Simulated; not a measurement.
## Charge transition levels of a Zn vacancy next to an O vacancy in wurtzite ZnO

Supercell of 94 atoms (a = 9.690 Å, b = 11.189 Å, c = 10.429 Å, α = 90.00°, β = 90.00°, γ = 90.00°), the single k point (¼, ¼, ¼) without its symmetry partners, the program with PAW and plane waves, without spin–orbit coupling. Each charge state was relaxed with PBEsol; other functionals are single points on PBEsol atoms; where several starts ran, each row takes the lowest. The valence top and gap of the host come from its small cell on a dense mesh, with the band extrema sought between the mesh points, lined up by the mean potential. Energies hold the monopole and alignment terms (assumed dielectric constant 8.3) and put the Fermi level at the host's valence top.

PBEsol (host gap 0.70 eV):

```tsv
charge	energy less that of q = +1 (eV)	moment (μB)	nearest atoms to the placed atom or the middle of the vacant sites (Å)
+1*	0.000	1.0	O 2.59, O 2.62, O 2.71, Zn 2.90
0	-0.037	0 (no spin)	O 2.58, O 2.60, O 2.79, Zn 2.90
−1*	1.775	1.0	Zn 2.51, Zn 2.52, Zn 2.57, O 2.62
```

**Question.** Where do the PBEsol transition levels lie? A level (q/q′) is [E(q′) − E(q)]/(q − q′).

**Answer.** Among the charges computed, from the valence top: (+1/0) at -0.04 eV (with a starred state), below the gap; (0/−1) at 1.81 eV (with a starred state), above the gap.

**Question.** With a host gap of 2.53 eV, estimate where HSE06 puts the levels of the charges 0, −1.

**Answer.** Among the charges computed, from the valence top: (0/−1) at 2.97 eV, above the gap.

HSE06 (host gap 2.53 eV):

```tsv
charge	energy less that of q = 0 (eV)	moment (μB)	nearest atoms to the placed atom or the middle of the vacant sites (Å)
0	0.000	0 (no spin)	O 2.58, O 2.60, O 2.79, Zn 2.90
−1	2.974	1.0	Zn 2.51, Zn 2.52, Zn 2.57, O 2.62
```

**Question.** By HSE06 the formation energies against the elements at the valence top are 6.65 eV (q = 0), 9.63 eV (q = −1). Which of these states is stable with the Fermi level 0.63 eV above the valence top?

**Answer.** E(q) + q·E_F gives 6.65 eV (q = 0), 9.00 eV (q = −1), so q = 0 (charges beyond the list could lie lower).

* the charge sits partly or wholly in a band of the host, so this cell can't place a level with this state, and a match or miss with it says little.

A level within a few tenths of an eV of an edge may be shallow, or near the edge only because that functional's gap is too small. A cell of this size at one k point can't place a shallow carrier.

Semilocal functionals tend to spread a hole or an electron that a hybrid traps, and a hybrid on PBEsol atoms lacks the distortion that traps it.

Each state relaxed from few starts and may have missed a lower structure; the structure can change with the charge, also beyond the atoms listed.

The alignment term reaches 0.44 eV here, and the levels are uncertain by a good part of that.

By PBEsol the host's top filled band at this k point lies 0.10 eV below the valence top and its lowest empty band 0.96 eV above the conduction edge. A charge in those bands shifts the levels by as much, and the point-charge term doesn't apply to it.

A level outside the gap means that one of its two charge states isn't stable for a Fermi level in the gap, in this cell.

In HSE06 the neutral vacancy pair is favoured over the −1 state for every Fermi level in the calculated gap, so between these two charges the pair doesn't act as an acceptor. Electron counting explains this: the two electrons left at the missing O can fill the two O 2p holes left by the missing Zn, so the pair compensates itself. A further electron must enter an antibonding or vacancy-centred state of mainly Zn 4s character, high in energy. The shorter Zn distances in the −1 structure suggest that Zn atoms draw together around this electron, as expected for bonding overlap across the O vacancy.

The HSE06 gap is well below the experimental one, probably because the standard share of exact exchange is too small for ZnO. A functional that opens the gap could therefore bring the (0/−1) level below the conduction edge, unless the level rises with the Zn 4s states. Whether the two vacancies bind to each other isn't shown, since the isolated vacancies weren't compared.

Run times: 13 of the runs behind this (inputs of 2 to 96 atoms) needed 1.5 s to 14 min of wall time each (median 7.3 s), on 7 to 8 threads of Arm Neoverse V2 (where recorded), plus one NVIDIA GB200 or GB300 GPU for 11 of the runs. Of these: PBEsol single point (4 runs, 2 to 96 atoms), 1.5 to 24 s each on 7 to 8 threads, plus one NVIDIA GB300 GPU for 3 of the runs; PBEsol relaxation (2 runs, 94 atoms), 7.3 to 9.7 s each on one NVIDIA GB200 GPU, with 8 threads; HSE06 single point (6 runs, 2 to 96 atoms), 3.9 s to 14 min each on 7 to 8 threads, plus one NVIDIA GB200 or GB300 GPU for 5 of the runs. Each time covers all that its run computed. Some machines were shared with other jobs. The program was a development build.
